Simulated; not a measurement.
The system is CoP.

```
Co P
1.0
     0.00000    2.31079    2.31079
     2.31079    0.00000    2.31079
     2.31079    2.31079    0.00000
Co P
1 1
Direct
  0.50000 0.50000 0.50000
  0.00000 0.00000 0.00000
```

The cell was built by a generator and needn't be a form met in nature.

| Item | Value |
| --- | --- |
| Program | unnamed code |
| Task | relaxation of cell and atoms |
| Functional | PBEsol0 |
| Potentials or basis | built-in PAW |
| Cutoff | 420 eV (not typed: the program's choice for these potentials) |
| k mesh | 5 × 5 × 5 |
| Occupations | fermi-dirac, width 0.05 eV |
| Spin | collinear spin, ferromagnetic start |
| Starting moments | [2.0, 0.0] μB |

At the start: volume 12.34 Å³/atom.

Q: How do energy, volume and symmetry change on relaxing?

A: It ends after 5 steps and the volume is 11.86 Å³/atom (-3.9 %); space group Fm-3m (No. 225, to 0.05 Å); moment 0.21 μB per cell.

Step by step:
```tsv
step	energy change (eV)	largest force (eV/Å)	volume (Å³)
1	0.0000	0.0000	24.68
2	-0.0178	0.0000	24.14
3	-0.0227	0.0000	23.69
4	-0.0227	0.0000	23.72
5	-0.0213	0.0000	23.72
```

Final structure:
```xyz
2
Lattice="0.0000 2.2805 2.2805 2.2805 0.0000 2.2805 2.2805 2.2805 0.0000" Properties=species:S:1:pos:R:3 pbc="T T T"
Co    2.2805    2.2805    2.2805
P     0.0000    0.0000    0.0000
```

Caveat: the k mesh is coarse (spacing up to 0.47 Å⁻¹), so the values aren't converged, least of all with exact exchange; the magnetic or orbital state may not be the lowest; the plane-wave basis is chosen anew once the cell has moved, so the energies of steps on either side of that aren't comparable; the PAW data sets come from PBE, with cores solved anew for the run's functional, which leaves a small shift of forces and pressure.

The PBEsol0 cell relaxation behind this (2 atoms in its input) took 2.6 min on one NVIDIA H100 GPU, with 2 threads of AMD EPYC 7R13 (Zen 3). The host was shared, so the time is rough. The program was a development build.
